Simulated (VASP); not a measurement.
**Converging a slab model of a single sheet of MgI2**

Aim: find which settings matter for a slab model of a single sheet of MgI2, and what they cost.

Main program and level: VASP 6.6.1; PBEsol; plane waves and PAW (I, Mg), in the first sound run; inputs show where later runs differ.

## 1. The starting structure

The cell holds 3 atoms: 2 I and 1 Mg. Its edges and angles: a = 4.140 Å, b = 4.140 Å, c = 18.440 Å, α = 90.0°, β = 90.0°, γ = 120.0°. It derives from MgI2. 1 sheet cut from a layered arrangement of the crystal. Vacuum lies along c.

## 2. The base run

The base run sets the number that all others are held against.

Input file INCAR:

```
SYSTEM = MgI2
PREC = Normal
ENCUT = 350
EDIFF = 1E-06
NELM = 120
ISMEAR = 0
SIGMA = 0.05
LREAL = .FALSE.
ALGO = Normal
GGA = PS
NBANDS = 14
LORBIT = 11
LWAVE = .FALSE.
LCHARG = .FALSE.
KPAR = 4
LASPH = .TRUE.
IDIPOL = 3
LDIPOL = .TRUE.
DIPOL = 0.5 0.5 0.5
LVHAR = .TRUE.
LVACPOTAV = .TRUE.
NEDOS = 1500
```

Input file POSCAR:

```
MgI2
1.0
    4.1400000000      0.0000000000      0.0000000000
   -2.0700000000      3.5853451720      0.0000000000
    0.0000000000      0.0000000000     18.4400000000
I Mg
2 1
Direct
    0.3333333330      0.6666666670      0.5932754880
    0.6666666670      0.3333333330      0.4067245120
    0.0000000000      0.0000000000      0.5000000000
```

Input file KPOINTS:

```
Automatic mesh
0
Gamma
9 9 1
0 0 0
```

Potentials, in the order of the species: I and Mg (PBE family, release 64).

On the command line:

```sh
mpirun -np 4 vasp_std
```

Output:

```text
[banner, memory and clock lines left out]
running    4 mpi-ranks, on    1 nodes
 distrk:  each k-point on    1 cores,    4 groups
 distr:  one band on    1 cores,    1 groups

 POSCAR found type information on POSCAR I Mg
 POSCAR found :  2 types and       3 ions
|                                                                             |
|               ----> ADVICE to this user running VASP <----                  |
|                                                                             |
|     You enforced a specific xc type in the INCAR file but a different       |
|     [... a line on the potential file left out ...]
|     I HOPE YOU KNOW WHAT YOU ARE DOING!                                     |
|                                                                             |

 LDA part: xc-table for (Slater+PW92), standard interpolation
 POSCAR, INCAR and KPOINTS ok, starting setup
 FFT: planning ... GRIDC
 FFT: planning ... GRID_SOFT
 FFT: planning ... GRID
 WAVECAR not read
 entering main loop
       N       E                     dE             d eps       ncg     rms          rms(c)
DAV:   1     0.947980769151E+02    0.94798E+02   -0.37490E+03   336   0.577E+02
DAV:   2     0.232534880880E+01   -0.92473E+02   -0.84748E+02   558   0.116E+02
DAV:   3    -0.821403541783E+01   -0.10539E+02   -0.10466E+02   426   0.485E+01
DAV:   4    -0.854796146227E+01   -0.33393E+00   -0.33365E+00   452   0.109E+01
DAV:   5    -0.855984348559E+01   -0.11882E-01   -0.11882E-01   494   0.229E+00    0.385E+00
DAV:   6    -0.842048899164E+01    0.13935E+00   -0.13361E-01   420   0.180E+00    0.257E+00
DAV:   7    -0.839020886611E+01    0.30280E-01   -0.15886E-01   426   0.192E+00    0.550E-01
DAV:   8    -0.838492738123E+01    0.52815E-02   -0.19065E-02   402   0.737E-01    0.327E-01
DAV:   9    -0.838489856296E+01    0.28818E-04   -0.18819E-03   432   0.261E-01    0.257E-01
DAV:  10    -0.838483761009E+01    0.60953E-04   -0.19623E-04   450   0.921E-02    0.557E-02
DAV:  11    -0.838484124646E+01   -0.36364E-05   -0.33884E-05   420   0.264E-02    0.269E-02
DAV:  12    -0.838485381343E+01   -0.12567E-04   -0.49099E-06   402   0.125E-02    0.278E-02
DAV:  13    -0.838487290345E+01   -0.19090E-04   -0.29289E-06   378   0.841E-03    0.907E-03
DAV:  14    -0.838490026942E+01   -0.27366E-04   -0.61203E-06   384   0.101E-02    0.176E-02
DAV:  15    -0.838490483885E+01   -0.45694E-05   -0.50001E-07   342   0.339E-03    0.465E-03
DAV:  16    -0.838491932809E+01   -0.14489E-04   -0.17054E-06   380   0.534E-03    0.136E-02
DAV:  17    -0.838492167237E+01   -0.23443E-05   -0.13095E-07   354   0.204E-03    0.622E-03
DAV:  18    -0.838492678274E+01   -0.51104E-05   -0.23023E-07   306   0.217E-03    0.285E-03
DAV:  19    -0.838493193961E+01   -0.51569E-05   -0.66236E-08   324   0.119E-03    0.143E-03
DAV:  20    -0.838493275471E+01   -0.81510E-06   -0.12900E-08   342   0.483E-04
|                                                                             |
|           W    W    AA    RRRRR   N    N  II  N    N   GGGG   !!!           |
|           W    W   A  A   R    R  NN   N  II  NN   N  G    G  !!!           |
|           W    W  A    A  R    R  N N  N  II  N N  N  G       !!!           |
|           W WW W  AAAAAA  RRRRR   N  N N  II  N  N N  G  GGG   !            |
|           WW  WW  A    A  R   R   N   NN  II  N   NN  G    G                |
|           W    W  A    A  R    R  N    N  II  N    N   GGGG   !!!           |
|                                                                             |
|     Did not find any points to average over, which means that no vacuum     |
|     field-free region was found. Please increase the size of  your cell     |
|     in the dimension of the dipole correction to obtain accurate            |
|     workfunction values.                                                    |
|                                                                             |

   1 F= -.83849328E+01 E0= -.83849328E+01  d E =-.436698E-11
```

It took 11 s on 4 MPI ranks of Intel Xeon Platinum 8259CL at 2.50GHz (Skylake/Cascade Lake), shared host; peak memory 0.73 GiB.

The logs omit lines about the potential files and the build; timing stands in the text.

OUTCAR, selected parts (step 2):

```text
ion  position               nearest neighbor table
   1  0.333  0.667  0.593-   3 2.94   3 2.94   3 2.94
   2  0.667  0.333  0.407-   3 2.94   3 2.94   3 2.94
   3  0.000  0.000  0.500-   1 2.94   2 2.94   2 2.94   1 2.94   2 2.94   1 2.94

  LATTYP: Found a hexagonal cell.
 ALAT       =     4.1400000000
 C/A-ratio  =     4.4541062802

 Subroutine GETGRP returns: Found 12 space group operations
 (whereof 12 operations were pure point group operations)

The static configuration has the point symmetry D_3d.

 Found     12 irreducible k-points:

   k-points           NKPTS =     12   k-points in BZ     NKDIM =     12   number of bands    NBANDS=     14

   dimension x,y,z NGX =    20 NGY =   20 NGZ =   84
   dimension x,y,z NGXF=    40 NGYF=   40 NGZF=  168

   ENCUT  =  350.0 eV  25.72 Ry    5.07 a.u.   6.32  6.32 28.13*2*pi/ulx,y,z

   NELECT =      16.0000    total number of electrons

 k-points in reciprocal lattice and weights: Automatic mesh
   0.00000000  0.00000000  0.00000000       0.012
   0.11111111  0.00000000  0.00000000       0.074
   0.22222222  0.00000000  0.00000000       0.074
   0.33333333  0.00000000  0.00000000       0.074
   0.44444444  0.00000000  0.00000000       0.074
   0.11111111  0.11111111  0.00000000       0.074
   0.22222222  0.11111111  0.00000000       0.148
   0.33333333  0.11111111  0.00000000       0.148
   0.44444444  0.11111111  0.00000000       0.074
   0.22222222  0.22222222  0.00000000       0.074
   0.33333333  0.22222222  0.00000000       0.148
   0.33333333  0.33333333  0.00000000       0.025

 dipolmoment           0.000000      0.000000      0.000000 electrons x Angstroem

 average (electrostatic) potential at core
       1 -97.5518       2 -97.5518       3 -43.9149

 E-fermi :  -2.9340

 k-point     1 :       0.0000    0.0000    0.0000
  band No.  band energies     occupation
    ...
      4      -3.9696      2.00000
      5      -3.3967      2.00000
      6      -3.3967      2.00000
      7      -3.1513      2.00000
      8      -3.1513      2.00000
      9       0.7599      0.00000
     10       1.6553      0.00000
     11       2.8550      0.00000
     12       2.9715      0.00000
     13       3.5622      0.00000
    ...

 k-point     2 :       0.1111    0.0000    0.0000
  band No.  band energies     occupation
    ...
      4      -4.0796      2.00000
      5      -3.7752      2.00000
      6      -3.5700      2.00000
      7      -3.5450      2.00000
      8      -3.1900      2.00000
      9       1.1682      0.00000
     10       2.1367      0.00000
     11       2.7929      0.00000
     12       3.0116      0.00000
     13       3.3889      0.00000
    ...

 k-point     3 :       0.2222    0.0000    0.0000
  band No.  band energies     occupation
    ...
      4      -4.9384      2.00000
      5      -4.3423      2.00000
      6      -3.8392      2.00000
      7      -3.8312      2.00000
      8      -3.3343      2.00000
      9       1.3828      0.00000
     10       2.2268      0.00000
     11       2.9253      0.00000
     12       3.3356      0.00000
     13       3.7652      0.00000
    ...

  Total       -0.5011773     -0.5011773     -0.9309505     -0.0000000      0.0000000      0.0000000
  in kB       -2.9336600     -2.9336600     -5.4493532     -0.0000000      0.0000000      0.0000000
  external PRESSURE =      -3.7722244 kB  Pullay stress =       0.0000000 kB

  energy-cutoff  :      350.00
  volume of cell :      273.71
      direct lattice vectors                 reciprocal lattice vectors
     4.140000000  0.000000000  0.000000000     0.241545894  0.139456587  0.000000000
    -2.070000000  3.585345172  0.000000000     0.000000000  0.278913173  0.000000000
     0.000000000  0.000000000 18.440000000     0.000000000  0.000000000  0.054229935

 POSITION                                       TOTAL-FORCE (eV/Angst)
 -----------------------------------------------------------------------------------
     -0.00000      2.39023     10.94000        -0.000000     -0.000000     -0.266364
      2.07000      1.19512      7.50000         0.000000      0.000000      0.266364
      0.00000      0.00000      9.22000         0.000000      0.000000     -0.000000
 -----------------------------------------------------------------------------------
    total drift:                                0.000000     -0.000000     -0.000000

  FREE ENERGIE OF THE ION-ELECTRON SYSTEM (eV)
  ---------------------------------------------------
  free  energy   TOTEN  =        -8.3849327547 eV

  energy  without entropy=       -8.3849327547  energy(sigma->0) =       -8.38493275

 vacuum level on the upper side and lower side of the slab         3.200         3.200

 total charge
# of ion       s       p       d       tot
------------------------------------------
    1        1.504   2.806   0.012   4.322
    2        1.504   2.806   0.012   4.322
    3        0.136   0.108   0.026   0.271
--------------------------------------------------
tot          3.145   5.719   0.050   8.914

[... 3 further parts left out ...]
```

The gap is read on the k-mesh alone, so it is an upper bound where the band edges lie off the mesh. The PAW data sets were made with PBE, which is usual practice but a small mismatch for other functionals.

Numbers from this step:

```yaml
electronic_cycles: 20
electrons: 16
free_energy_toten: -8.385 eV
fermi_energy: -2.934 eV
labelled_metallic_from_the_levels_on_this_mesh: no
dipole_moment: 0, 0, 0 e·Å
vacuum_levels: 3.2, 3.2 eV
ionisation_potentials_of_the_upper_and_lower_face: 6.351, 6.351 eV
electron_affinities_of_the_upper_and_lower_face: 2.779, 2.779 eV
highest_filled_level_below_the_vacuum: 6.351 eV
gap_on_the_k_mesh: 3.572 eV
least_direct_gap_on_the_k_mesh: 3.911 eV
```

Zero at the Fermi level. The planar average of the electrostatic potential by height:

height (Å), planar average of the electrostatic potential (eV) and a bar from the least value:
```
      0.0        6.1 ##############################
      0.5        6.1 ##############################
      1.0        6.1 ##############################
      1.5        6.1 ##############################
      2.0        6.1 ##############################
      2.5        6.1 ##############################
      3.0        6.1 ##############################
      3.5        6.1 ##############################
      4.0        6.1 ##############################
      4.5        6.1 ##############################
      5.0        6.1 ##############################
      5.5        6.0 ##############################
      6.0        5.5 #############################
      6.5        3.4 #########################
      7.0       -5.5 ##########
      7.5      -11.2 
      8.0       -6.8 ########
      8.5       -0.5 ###################
      9.0       -1.3 #################
      9.5       -1.1 #################
     10.0       -0.7 ##################
     10.5       -7.7 ######
     11.0      -11.1 
     11.5       -4.3 ############
     12.0        3.9 ##########################
     12.5        5.6 #############################
     13.0        6.0 ##############################
     13.5        6.1 ##############################
     14.0        6.1 ##############################
     14.5        6.1 ##############################
     15.0        6.1 ##############################
     15.5        6.1 ##############################
     16.0        6.1 ##############################
     16.5        6.1 ##############################
     17.0        6.1 ##############################
     17.5        6.1 ##############################
     18.0        6.1 ##############################
```

Density of states in the PAW spheres, an atom over height of the layer and energy from the Fermi level.

Ten even steps from '0' (0.00 states/eV) to '9' (1.98 states/eV), each cell a mean:
```
000
000
202
909
606
303
303
101
202
303
202
000
000
000
000
000
000
000
000
000
000
000
```
Columns: height of the layer (Å) from 7.5 to 10.9; rows upwards: energy from the Fermi level (eV) from -7.9 to 0.5.

Force by atom:

```
atom  x (eV/Å)  y (eV/Å)  z (eV/Å)   size
  I1     0.000     0.000    -0.266  0.266
  I2     0.000     0.000     0.266  0.266
 Mg3     0.000     0.000     0.000  0.000
```

The highest filled level lies 6.35 eV below the vacuum at the upper face.

Only the dipole across the slab is computed (IDIPOL = 3); zeros along the plane are no results.

The map of layer states is cut here 0.5 eV above the Fermi level, so it leaves out the states above that.

## 3. Another mesh, mesh points along a 3, k-mesh 3×3×1

The mesh decides how well the Fermi level or the band edge is found.

INCAR: that of step 2 with these lines changed.

```diff
@@ -14,3 +14,3 @@
 LCHARG = .FALSE.
-KPAR = 4
+NCORE = 4
 LASPH = .TRUE.
@@ -21,2 +21 @@
 LVACPOTAV = .TRUE.
-NEDOS = 1500
```

POSCAR is that of step 2.

Input file KPOINTS:

```
Automatic mesh
0
Gamma
3 3 1
0 0 0
```

On the command line:

```sh
mpirun -np 4 vasp_std
```

Output:

```text
[banner, memory and clock lines left out]
running    4 mpi-ranks, on    1 nodes
 distrk:  each k-point on    4 cores,    1 groups
 distr:  one band on    4 cores,    1 groups

 POSCAR found type information on POSCAR I Mg
 POSCAR found :  2 types and       3 ions
 [... a notice as in an earlier step ...]

 LDA part: xc-table for (Slater+PW92), standard interpolation
 POSCAR, INCAR and KPOINTS ok, starting setup
 FFT: planning ... GRIDC
 FFT: planning ... GRID_SOFT
 FFT: planning ... GRID
 WAVECAR not read
 entering main loop
       N       E                     dE             d eps       ncg     rms          rms(c)
DAV:   1     0.958219990965E+02    0.95822E+02   -0.39122E+03    84   0.584E+02
DAV:   2     0.302494429428E+01   -0.92797E+02   -0.85816E+02   132   0.118E+02
DAV:   3    -0.808564506653E+01   -0.11111E+02   -0.11024E+02   108   0.492E+01
DAV:   4    -0.842134283896E+01   -0.33570E+00   -0.33565E+00   116   0.109E+01
DAV:   5    -0.842940504433E+01   -0.80622E-02   -0.80621E-02   122   0.198E+00    0.374E+00
DAV:   6    -0.827257109680E+01    0.15683E+00   -0.15348E-01   114   0.193E+00    0.249E+00
DAV:   7    -0.823871412899E+01    0.33857E-01   -0.17603E-01    96   0.200E+00    0.620E-01
DAV:   8    -0.823365946171E+01    0.50547E-02   -0.18184E-02    96   0.727E-01    0.350E-01
DAV:   9    -0.823364826092E+01    0.11201E-04   -0.18634E-03   102   0.259E-01    0.234E-01
DAV:  10    -0.823360883616E+01    0.39425E-04   -0.15137E-04   108   0.820E-02    0.519E-02
DAV:  11    -0.823361555014E+01   -0.67140E-05   -0.43764E-05   102   0.288E-02    0.358E-02
DAV:  12    -0.823362720981E+01   -0.11660E-04   -0.33656E-06   102   0.104E-02    0.298E-02
DAV:  13    -0.823365375544E+01   -0.26546E-04   -0.49887E-06    90   0.106E-02    0.203E-02
DAV:  14    -0.823367474817E+01   -0.20993E-04   -0.51922E-06    90   0.897E-03    0.186E-02
DAV:  15    -0.823367686962E+01   -0.21214E-05   -0.27274E-07    84   0.259E-03    0.117E-02
DAV:  16    -0.823369103160E+01   -0.14162E-04   -0.11008E-06    94   0.445E-03    0.441E-03
DAV:  17    -0.823369563447E+01   -0.46029E-05   -0.28060E-07    84   0.224E-03    0.881E-03
DAV:  18    -0.823370229554E+01   -0.66611E-05   -0.17211E-07    72   0.215E-03    0.214E-03
DAV:  19    -0.823370557574E+01   -0.32802E-05   -0.11576E-07    78   0.150E-03    0.379E-03
DAV:  20    -0.823370679026E+01   -0.12145E-05   -0.28194E-08    78   0.929E-04    0.538E-04
DAV:  21    -0.823370734765E+01   -0.55739E-06   -0.17005E-08    60   0.536E-04
 [... a notice as in an earlier step ...]

   1 F= -.82337073E+01 E0= -.82337073E+01  d E =-.662622E-12
```

Elapsed: 5.8 s, on 4 MPI ranks; peak memory 0.47 GiB.

From OUTCAR (step 3):

```text
The static configuration has the point symmetry D_3d.

 Found      3 irreducible k-points:

   k-points           NKPTS =      3   k-points in BZ     NKDIM =      3   number of bands    NBANDS=     14

   NELECT =      16.0000    total number of electrons

 E-fermi :  -2.8769

 k-point     1 :       0.0000    0.0000    0.0000
  band No.  band energies     occupation
    ...
      4      -3.9374      2.00000
      5      -3.3626      2.00000
      6      -3.3626      2.00000
      7      -3.1165      2.00000
      8      -3.1165      2.00000
      9       0.7774      0.00000
     10       1.6741      0.00000
     11       2.8584      0.00000
     12       2.9730      0.00000
     13       3.5706      0.00000
    ...

 k-point     2 :       0.3333    0.0000    0.0000
  band No.  band energies     occupation
    ...
      4      -5.6501      2.00000
      5      -4.7208      2.00000
      6      -4.0802      2.00000
      7      -3.8148      2.00000
      8      -3.4778      2.00000
      9       0.8332      0.00000
     10       2.2002      0.00000
     11       2.6768      0.00000
     12       3.5902      0.00000
     13       3.9025      0.00000
    ...

  Total        0.1736534      0.1736534     -1.0185361      0.0000000     -0.0000000      0.0000000
  in kB        1.0164864      1.0164864     -5.9620387      0.0000000     -0.0000000      0.0000000
  external PRESSURE =      -1.3096886 kB  Pullay stress =       0.0000000 kB

 POSITION                                       TOTAL-FORCE (eV/Angst)
 -----------------------------------------------------------------------------------
     -0.00000      2.39023     10.94000         0.000000      0.000000     -0.291027
      2.07000      1.19512      7.50000        -0.000000      0.000000      0.291027
      0.00000      0.00000      9.22000        -0.000000      0.000000     -0.000000
 -----------------------------------------------------------------------------------
    total drift:                                0.000000     -0.000000     -0.000000

  FREE ENERGIE OF THE ION-ELECTRON SYSTEM (eV)
  ---------------------------------------------------
  free  energy   TOTEN  =        -8.2337073476 eV

  energy  without entropy=       -8.2337073476  energy(sigma->0) =       -8.23370735

 vacuum level on the upper side and lower side of the slab         3.198         3.198

 total charge
# of ion       s       p       d       tot
------------------------------------------
    1        1.501   2.821   0.011   4.333
    2        1.501   2.821   0.011   4.333
    3        0.134   0.108   0.027   0.268
--------------------------------------------------
tot          3.135   5.750   0.048   8.934

[... 7 parts as in an earlier step ...]

[... 3 further parts left out ...]
```

A gap read on the k-mesh alone can miss the band edges.

Numbers from this step:

| Item | Value |
| --- | --- |
| electronic cycles | 21 |
| free energy (TOTEN) | -8.234 eV |
| Fermi energy | -2.877 eV |
| vacuum levels | 3.198, 3.198 eV |
| ionisation potentials of the upper and lower face | 6.314, 6.314 eV |
| electron affinities of the upper and lower face | 2.421, 2.421 eV |
| highest filled level below the vacuum | 6.314 eV |
| gap on the k-mesh | 3.894 eV |
| least direct gap on the k-mesh | 3.894 eV |

Force by atom:

```
atom  x (eV/Å)  y (eV/Å)  z (eV/Å)   size
  I1     0.000     0.000    -0.291  0.291
  I2     0.000     0.000     0.291  0.291
 Mg3     0.000     0.000     0.000  0.000
```

Against the base run its depth below the vacuum changes by -0.04 eV and the energy by +50.4 meV an atom.

(Part 1 of 4 ends here.)

[Lines on the potential files, build, host, timing and source positions are cut from VASP's logs without a mark.]

[Logs are printed without paths, hosts, clocks, repeated set-up lines and the standing remarks that a program may print on its own settings, such as how far it seeks lower states.]

[Hosts, paths, dates, database ids (printed as entryN), source tags and the programs' standing remarks are cut or masked in the printed files.]

[In band tables of VASP the shares of atoms and orbitals are scaled to a sum of 1 inside the atoms' spheres.]

[Runs that stopped without an error message from VASP are left out.]
